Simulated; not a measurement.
Equation of state of lead, diamond

Method: DFT, RPBE, plane waves (420 eV) with PAW, scalar-relativistic. (PAW data from PBE, frozen cores regenerated.)

The cell is scaled uniformly from the relaxed one, with fractional coordinates and shape fixed. Energies are extrapolated to zero smearing, pressures are those at the given smearing. Magnetic state: spin not included.

| V (Å³/atom) | E − E₀ (meV/atom) | P (GPa) |
| --- | --- | --- |
| 40.545 | 54.2 | 3.71 |
| 42.388 | 21.4 | 2.16 |
| 44.231 | 4.4 | 0.94 |
| 46.074 | 0.0 | -0.03 |
| 47.917 | 5.6 | -0.80 |
| 49.760 | 19.1 | -1.41 |
| 51.603 | 38.8 | -1.89 |

**Question.** Fit a third-order Birch-Murnaghan equation.

**Answer.** V₀ = 45.89 Å³/atom, B₀ = 22 GPa, B₀′ = 4.8.

Run times: 7 timed runs behind this (RPBE equation of state; inputs of 2 atoms) needed 1.5 to 2.2 s of wall time each (median 1.6 s), on 2 threads of Arm Neoverse V2. The hosts were shared, and the program was a development build.
